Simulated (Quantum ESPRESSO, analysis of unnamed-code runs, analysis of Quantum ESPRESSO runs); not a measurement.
# Charge-transition level of Mn on a Ga site in GaAs (PBE) (Quantum ESPRESSO), part 2 of 4

Subject: Mn on a Ga site in GaAs. Wanted: its charge-transition level, in one set-up (PBE, GBRV 1.5 PBE, 32-site cell, PBE lattice, k: the single point 1/4 1/4 1/4 then 2x2x2 shifted, no spin, dielectric constants 10.9 and 12.9 (handbook)). The model is a cell of 32 host atoms with 1 Ga taken out and 1 Mn put in. The level is the Fermi energy at which two charge states have equal formation energy, after a correction for the images of the charge.

Quantum ESPRESSO 7.5; PBE, GBRV 1.5 PBE, 32-site cell, PBE lattice, k: the single point 1/4 1/4 1/4 then 2x2x2 shifted, no spin, dielectric constants 10.9 and 12.9 (handbook).

So far: The starting structure; Relaxation, charge 0.

### 3. Single point, charge 0

The relaxed structure is kept, and the final numbers are taken at the final level and k-points.

This step: Quantum ESPRESSO plane-wave DFT, PBE, GBRV 1.5 PBE potentials; single point of a defect supercell.

File pw.in:

```
&CONTROL
  calculation = 'scf'
  prefix = 'pwscf'
  outdir = './tmp'
  pseudo_dir = './pseudo'
  tprnfor = .true.
  disk_io = 'low'
/
&SYSTEM
  ibrav = 0
  nat = 32
  ntyp = 3
  ecutwfc = 45
  ecutrho = 360
  nbnd = 196
  occupations = 'smearing'
  smearing = 'fd'
  degauss = 0.00073499
  nosym = .true.
/
&ELECTRONS
  conv_thr = 3d-08
  electron_maxstep = 100
  mixing_beta = 0.3
/
ATOMIC_SPECIES
Ga    69.7230 ga_pbe_v1.4.uspp.F.UPF
Mn    54.9380 mn_pbe_v1.5.uspp.F.UPF
As    74.9216 as_pbe_v1.uspp.F.UPF
CELL_PARAMETERS angstrom
  -5.7368700154    5.7368700154   -5.7368700154
   5.7368700154    5.7368700154    5.7368700154
   5.7368700154   -5.7368700154   -5.7368700154
ATOMIC_POSITIONS crystal
Ga     0.0009639513    0.0028652178    0.0012241878
Ga     0.0010050767    0.2505920071    0.7527149626
[... 1 atom line left out ...]
Ga     0.0011142120    0.7475780053    0.2497930603
[... 2 atom lines left out ...]
Mn     0.2491110311    0.4990147889    0.2492953198
Ga     0.2492748115    0.7475932393    0.0017404611
Ga     0.4971976740   -0.0045196309    0.4975568157
Ga     0.4979383005    0.2511911260    0.2495422531
Ga     0.4977438255    0.4986913387    0.0016331184
Ga     0.4969273651    0.7469663617    0.7461217876
[... 3 atom lines left out ...]
Ga     0.7453290923    0.7471988153    0.4979375364
[... 2 atom lines left out ...]
As     0.0155918006    0.4990473846    0.2493560157
[... 2 atom lines left out ...]
As     0.2494381085    0.2655624136    0.2495474043
As     0.2491681982    0.4988984999    0.0157809630
[... 4 atom lines left out ...]
As     0.4823781214    0.7324901658    0.4831455789
[... 3 atom lines left out ...]
As     0.7502173173    0.7485504606    0.2498747416
K_POINTS automatic
2 2 2 1 1 1
```

File pp_potential.in:

```
&INPUTPP
  prefix = 'pwscf'
  outdir = './tmp'
  filplot = 'potential.dat'
  plot_num = 11
/
&PLOT
  nfile = 1
  filepp(1) = 'potential.dat'
  iflag = 3
  output_format = 6
  fileout = 'potential.cube'
/
```

Started as:

```
$ OMP_NUM_THREADS=1 mpirun -n 4 pw.x -nk 2 -in pw.in > pw.out
$ OMP_NUM_THREADS=1 mpirun -n 4 pp.x -in pp_potential.in > pp_potential.out
```

Log:

```text
[banner, memory and clock lines left out]
          URL

     bravais-lattice index     =            0
     lattice parameter (alat)  =      18.7774  a.u.
     unit-cell volume          =    5096.6126 (a.u.)^3
     number of atoms/cell      =           32
     number of atomic types    =            3
     number of electrons       =       380.00
     number of Kohn-Sham states=          196
     kinetic-energy cutoff     =      45.0000  Ry
     charge density cutoff     =     360.0000  Ry
     scf convergence threshold =      3.0E-08
     mixing beta               =       0.3000
     number of iterations used =            8  plain     mixing
     Exchange-correlation= SLA  PW   PBE  PBE
                           (   1   4   3   4   0   0   0)

     celldm(1)=  18.777359  celldm(2)=   0.000000  celldm(3)=   0.000000
     celldm(4)=   0.000000  celldm(5)=   0.000000  celldm(6)=   0.000000

     crystal axes: (cart. coord. in units of alat)
               a(1) = (  -0.577350   0.577350  -0.577350 )
               a(2) = (   0.577350   0.577350   0.577350 )
               a(3) = (   0.577350  -0.577350  -0.577350 )

     reciprocal axes: (cart. coord. in units 2 pi/alat)
               b(1) = (  0.000000  0.866025 -0.866025 )
               b(2) = (  0.866025  0.866025 -0.000000 )
               b(3) = (  0.866025  0.000000 -0.866025 )

     PseudoPot. # 1 for Ga read from file:
     ga_pbe_v1.4.uspp.F.UPF
     Pseudo is Ultrasoft + core correction, Zval = 19.0
     Generated by new atomic code, or converted to UPF format
     Using radial grid of  871 points,  6 beta functions with:
                l(1) =   0
                l(2) =   0
                l(3) =   1
                l(4) =   1
                l(5) =   2
                l(6) =   2
     Q(r) pseudized with  8 coefficients,  rinner =    1.250   1.250   1.250
                                                       1.250   1.250

     PseudoPot. # 2 for Mn read from file:
     mn_pbe_v1.5.uspp.F.UPF
     Pseudo is Ultrasoft + core correction, Zval = 15.0
     Generated by new atomic code, or converted to UPF format
     Using radial grid of  859 points,  6 beta functions with:
                l(1) =   0
                l(2) =   0
                l(3) =   1
                l(4) =   1
[...]
Q(r) pseudized with  8 coefficients,  rinner =    0.950   0.950   0.950
                                                       0.950   0.950

     PseudoPot. # 3 for As read from file:
     as_pbe_v1.uspp.F.UPF
     Pseudo is Ultrasoft + core correction, Zval =  5.0
     Generated by new atomic code, or converted to UPF format
     Using radial grid of  875 points,  6 beta functions with:
[...]
l(2) =   0
                l(3) =   1
                l(4) =   1
                l(5) =   2
                l(6) =   2
     Q(r) pseudized with  8 coefficients,  rinner =    1.300   1.300   1.300
                                                       1.300   1.300

     atomic species   valence    mass     pseudopotential
     Ga               19.00    69.72300     Ga( 1.00)
     Mn               15.00    54.93800     Mn( 1.00)
     As                5.00    74.92160     As( 1.00)

     No symmetry found

   Cartesian axes

     site n.     atom                  positions (alat units)
         1        Ga     tau(   1) = (   0.0018045   0.0015040   0.0003909  )
         2        Ga     tau(   2) = (   0.5786793  -0.2893205  -0.2904811  )
         3        Ga     tau(   3) = (   0.5750453   0.0011875   0.0004043  )
         4        Ga     tau(   4) = (   0.5751892   0.2880396   0.2867530  )
         5        Ga     tau(   5) = (   0.2882215  -0.2894587  -0.5772885  )
         6        Ga     tau(   6) = (   0.2885458   0.0015857  -0.2865481  )
         7        Mn     tau(   7) = (   0.2882127   0.2879999   0.0003513  )
         8        Ga     tau(   8) = (   0.2887091   0.5745372   0.2866994  )
         9        Ga     tau(   9) = (  -0.0024021  -0.0028168  -0.5769312  )
        10        Ga     tau(  10) = (   0.0016137   0.2884368  -0.2865328  )
        11        Ga     tau(  11) = (   0.0014899   0.5743492  -0.0003958  )
        12        Ga     tau(  12) = (   0.5751337   0.2873888  -0.2864135  )
        13        Ga     tau(  13) = (  -0.2891576   0.2877786  -0.5774646  )
        14        Ga     tau(  14) = (  -0.2898294   0.5788367  -0.2908035  )
        15        Ga     tau(  15) = (   0.2886219   0.2879431  -0.5774953  )
        16        Ga     tau(  16) = (   0.2885639   0.5742270  -0.2864049  )
        17        As     tau(  17) = (   0.4322525  -0.4345489  -0.4319974  )
        18        As     tau(  18) = (   0.4333465  -0.1451876  -0.1449227  )
        19        As     tau(  19) = (   0.4230890   0.1531613   0.1351574  )
        20        As     tau(  20) = (   0.4337661   0.4332682   0.4334698  )
        21        As     tau(  21) = (   0.1445242  -0.1441708  -0.4320012  )
        22        As     tau(  22) = (   0.1533856   0.1532594  -0.1347669  )
        23        As     tau(  23) = (   0.1532930   0.4227854   0.1350707  )
        24        As     tau(  24) = (   0.7218387   0.1424008  -0.1448438  )
[...]
iteration #  5     ecut=    45.00 Ry     beta= 0.30
     Davidson diagonalization with overlap
     ethr =  1.61E-03,  avg # of iterations =  1.8

     total energy              =   -7086.35326817 Ry
     estimated scf accuracy    <       2.62476558 Ry

     iteration #  6     ecut=    45.00 Ry     beta= 0.30
     Davidson diagonalization with overlap
     ethr =  6.91E-04,  avg # of iterations =  2.0

     total energy              =   -7086.25355028 Ry
     estimated scf accuracy    <       0.71377926 Ry

     iteration #  7     ecut=    45.00 Ry     beta= 0.30
     Davidson diagonalization with overlap
     ethr =  1.88E-04,  avg # of iterations =  5.2

     total energy              =   -7086.34434310 Ry
     estimated scf accuracy    <       0.52145234 Ry

     iteration #  8     ecut=    45.00 Ry     beta= 0.30
     Davidson diagonalization with overlap
     ethr =  1.37E-04,  avg # of iterations =  4.2

     total energy              =   -7086.35494887 Ry
     estimated scf accuracy    <       0.05495176 Ry

     iteration #  9     ecut=    45.00 Ry     beta= 0.30
     Davidson diagonalization with overlap
     ethr =  1.45E-05,  avg # of iterations =  9.0

     total energy              =   -7086.35581370 Ry
     estimated scf accuracy    <       0.01635294 Ry

     iteration # 10     ecut=    45.00 Ry     beta= 0.30
     Davidson diagonalization with overlap
     ethr =  4.30E-06,  avg # of iterations =  7.5

     total energy              =   -7086.35716847 Ry
     estimated scf accuracy    <       0.00054530 Ry

[...]
total energy              =   -7086.35756226 Ry
[...]
iteration # 15     ecut=    45.00 Ry     beta= 0.30
     Davidson diagonalization with overlap
     ethr =  5.35E-09,  avg # of iterations =  4.2

     total energy              =   -7086.35756419 Ry
     estimated scf accuracy    <       0.00000169 Ry

     iteration # 16     ecut=    45.00 Ry     beta= 0.30
     Davidson diagonalization with overlap
     ethr =  4.44E-10,  avg # of iterations =  5.0

     total energy              =   -7086.35756520 Ry
     estimated scf accuracy    <       0.00000036 Ry

     iteration # 17     ecut=    45.00 Ry     beta= 0.30
     Davidson diagonalization with overlap
     ethr =  9.42E-11,  avg # of iterations =  4.0

     total energy              =   -7086.35756528 Ry
     estimated scf accuracy    <       0.00000014 Ry

     iteration # 18     ecut=    45.00 Ry     beta= 0.30
     Davidson diagonalization with overlap
     ethr =  3.57E-11,  avg # of iterations =  3.8

     total energy              =   -7086.35756532 Ry
     estimated scf accuracy    <       0.00000007 Ry

     iteration # 19     ecut=    45.00 Ry     beta= 0.30
     Davidson diagonalization with overlap
     ethr =  1.78E-11,  avg # of iterations =  3.0

     End of self-consistent calculation

          k = 0.4330 0.4330-0.4330 ( 25972 PWs)   bands (ev):

   -87.5802 -87.5797 -87.5796 -87.5771 -87.5767 -87.5767 -87.5765 -87.5764
   -87.5762 -87.5435 -87.5432 -87.5431 -87.5430 -87.5428 -87.5428 -87.5427
   -87.5426 -87.5425 -87.5424 -87.5424 -87.5423 -87.5423 -87.5421 -87.5421
   -87.5419 -87.5418 -87.5417 -87.5417 -87.5415 -87.5415 -87.5414 -87.5413
   -87.5411 -87.5388 -87.5386 -87.5384 -87.5379 -87.5378 -87.5377 -87.5376
   -87.5375 -87.5374 -87.5371 -87.5370 -87.5369 -71.7965 -40.6003 -40.5977
   -40.5969  -8.0369  -8.0366  -8.0364  -8.0360  -8.0359  -8.0347  -8.0345
    -8.0343  -8.0299  -8.0001  -8.0001  -7.9999  -7.9836  -7.9728  -7.9727
    -7.9725  -7.9499  -7.9497  -7.9496  -7.9489  -7.9488  -7.9395  -7.9393
    -7.9393  -7.9361  -7.9302  -7.9300  -7.9299  -7.9267  -7.9266  -7.9263
[...]
7.6350   8.1251   8.1258   8.1262

          k = 0.0000 0.4330 0.0000 ( 26027 PWs)   bands (ev):

[...]
7.5282   8.3904   8.7628   8.7733

          k = 0.0000 0.0000-0.4330 ( 26027 PWs)   bands (ev):

[...]
7.5305   8.3904   8.7631   8.7726

          k =-0.4330 0.0000 0.0000 ( 26027 PWs)   bands (ev):

[...]
2.0658   2.1374   3.0289   3.1263   3.1388   3.2142   3.2143   3.7178
     3.8806   3.9103   3.9110   4.2799   4.3087   4.3095   4.4162   4.4556
     4.4713   4.4721   4.5373   4.5378   4.5418   4.5545   4.6047   4.6669
     4.6673   4.9804   5.2326   5.2834   5.2952   5.2965   5.5691   5.5745
     5.5754   5.6770   5.9673   5.9679   6.6438   6.8343   7.2215   7.5272
     7.5302   8.3904   8.7633   8.7726

     the Fermi energy is     7.0284 ev

!    total energy              =   -7086.35756534 Ry
     estimated scf accuracy    <          3.4E-09 Ry
     smearing contrib. (-TS)   =      -0.00000000 Ry
     internal energy E=F+TS    =   -7086.35756534 Ry

     The total energy is F=E-TS. E is the sum of the following terms:
     one-electron contribution =   -6341.00561841 Ry
     hartree contribution      =    3288.34851111 Ry
     xc contribution           =   -1259.49365775 Ry
     ewald contribution        =   -2774.20680029 Ry

     convergence has been achieved in  19 iterations

     Forces acting on atoms (cartesian axes, Ry/au):

     atom    1 type  1   force =     0.00022103    0.00001544    0.00059314
     atom    2 type  1   force =     0.00052270   -0.00081536   -0.00024413
     atom    3 type  1   force =    -0.00052960    0.00037463   -0.00092589
     atom    4 type  1   force =    -0.00041910    0.00077503   -0.00017781
     atom    5 type  1   force =     0.00013304   -0.00004184    0.00020462
     atom    6 type  1   force =     0.00059368    0.00022936    0.00022302
     atom    7 type  2   force =     0.00006729   -0.00045660   -0.00049167
     atom    8 type  1   force =     0.00041270   -0.00022090   -0.00045449
     atom    9 type  1   force =    -0.00032605   -0.00034149    0.00066447
     atom   10 type  1   force =     0.00031280    0.00028512    0.00031325
[...]
atom   28 type  3   force =     0.00218573    0.00234682   -0.00216426
     atom   29 type  3   force =    -0.00053676    0.00137693    0.00062331
     atom   30 type  3   force =    -0.00005924   -0.00036294   -0.00113269
     atom   31 type  3   force =    -0.00048645    0.00059907    0.00103718
     atom   32 type  3   force =    -0.00068529   -0.00098362   -0.00039902

     Total force =     0.009042     Total SCF correction =     0.000450
```

The run converged, but on settings that a careful run would not use, so its numbers are not the defect's.

(Part 2 of 4 ends here.)

[Logs are printed without paths, hosts, clocks, repeated set-up lines and the standing remarks that a program may print on its own settings, such as how far it seeks lower states.]

[Hosts, paths, dates, database ids (printed as entryN), source tags and the programs' standing remarks are cut or masked in the printed files.]

[For some hosts the program warned that the k-mesh of the response run may be too coarse for force constants and the static dielectric constant; such warnings are not shown here.]
